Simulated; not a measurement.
# One slab under several functionals: zincblende AlAs (110), 3 layers

All-electron LAPW, scalar-relativistic, no spin–orbit coupling; no spin polarisation. Each functional has its own bulk lattice constant and relaxed 1×1 slab, with 16 to 20 Å of vacuum and a dipole correction.

```json
{"functional": "LDA", "area (Å²)": "22.40", "γ (J/m²)": "?", "Δd12 (%)": "-4.3"}
{"functional": "PBE", "area (Å²)": "23.20", "γ (J/m²)": "?", "Δd12 (%)": "-4.6"}
{"functional": "r²SCAN", "area (Å²)": "22.79", "γ (J/m²)": "0.91", "Δd12 (%)": "-4.3"}
```

**Question.** What belongs in the row "PBE", column "γ (J/m²)"?

**Answer.** 0.76.

**Question.** Fill in "γ (J/m²)" for the row "LDA".

**Answer.** 0.95.

Run times: 9 timed runs behind this took 19 s to 4.5 min of wall time each (median 90 s), on 2 threads of Intel Xeon 6975P-C (Granite Rapids) or Intel Xeon Platinum 8488C (Sapphire Rapids). Shared hosts; development build.
